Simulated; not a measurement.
Theory: DFT PBE, scalar-relativistic, plane waves, PAW. Settings: cutoff 420 eV, Γ-centred meshes spaced at most about 0.3 Å⁻¹, and about 0.25 Å⁻¹ or finer for metals (2π included), Gaussian smearing. No spin polarisation.

These are static total energies at zero pressure.

Two forms of Tl3B2As3 were relaxed alike.

1.

```yaml
crystal:
  lattice:
    - [3.37907, 1.95090, 5.07214]
    - [-3.37907, 1.95090, 5.07214]
    - [0.00000, -3.90181, 5.07214]
  atoms:
    - { symbol: Tl, position: [0.50000, 0.50000, 0.50000] }
    - { symbol: Tl, position: [0.88903, 0.88903, 0.88903] }
    - { symbol: Tl, position: [0.11097, 0.11097, 0.11097] }
    - { symbol: B, position: [0.29588, 0.29588, 0.29588] }
    - { symbol: B, position: [0.70412, 0.70412, 0.70412] }
    - { symbol: As, position: [0.50000, 0.00000, 0.50000] }
    - { symbol: As, position: [0.00000, 0.50000, 0.50000] }
    - { symbol: As, position: [0.50000, 0.50000, 0.00000] }
```

2.

```yaml
crystal:
  lattice:
    - [4.18866, 2.41832, 3.81963]
    - [-4.18866, 2.41832, 3.81963]
    - [0.00000, -4.83665, 3.81963]
  atoms:
    - { symbol: Tl, position: [0.17610, 0.50000, 0.82390] }
    - { symbol: Tl, position: [0.82390, 0.17610, 0.50000] }
    - { symbol: Tl, position: [0.50000, 0.82390, 0.17610] }
    - { symbol: B, position: [0.92472, 0.92472, 0.92472] }
    - { symbol: B, position: [0.07528, 0.07528, 0.07528] }
    - { symbol: As, position: [0.22971, 0.00000, 0.77029] }
    - { symbol: As, position: [0.77029, 0.22971, 0.00000] }
    - { symbol: As, position: [0.00000, 0.77029, 0.22971] }
```

Problem. Which is lower in energy, and by how much?

Solution. Cell 2 is lower, by 90 meV/atom. Cell 1 has space group R-3m (No. 166), 25.1 Å³/atom and no gap on its mesh; cell 2 has space group R32 (No. 155), 29.0 Å³/atom and no gap. The shortest distance is 2.03 Å (B–As) in cell 1 and 1.73 Å (B–B) in cell 2. Cell 2 holds B–B pairs (shortest 1.73 Å); in cell 1 the shortest B–B distance is 4.06 Å. The lower one is the more open, so pressure narrows the difference. Even the lower one lies +0.50 eV/atom against the reference forms of the elements (uncorrected), so neither is stable at this level. In cell 1, Tl on a site of symmetry -3m has 2 B at 3.11 Å and 6 As at 3.20 Å; around B lie 3 As at 2.03 Å, 1 Tl at 2.81 Å and 1 Tl at 3.11 Å; As is surrounded by 2 B at 2.03 Å and 2 Tl at 3.20 Å; 1 more site not described. In cell 2, Tl is surrounded by 2 B at 3.02 Å and 4 As at 3.11–3.19 Å; around B lie 1 B at 1.73 Å, 3 As at 2.11 Å and 3 Tl at 3.02 Å; As has 2 B at 2.11 Å and 4 Tl at 3.11–3.19 Å. Both come from invented guesses. The lowest form computed isn't among them: it has space group P31m (No. 157), 24.9 Å³/atom and lies 233 meV/atom below the best shown.

These runs have no spin–orbit coupling, which can matter for Tl. Cells relaxed within their symmetry can be saddle points. Some types were kept out of the candidates beforehand, so the set may lack a known form.
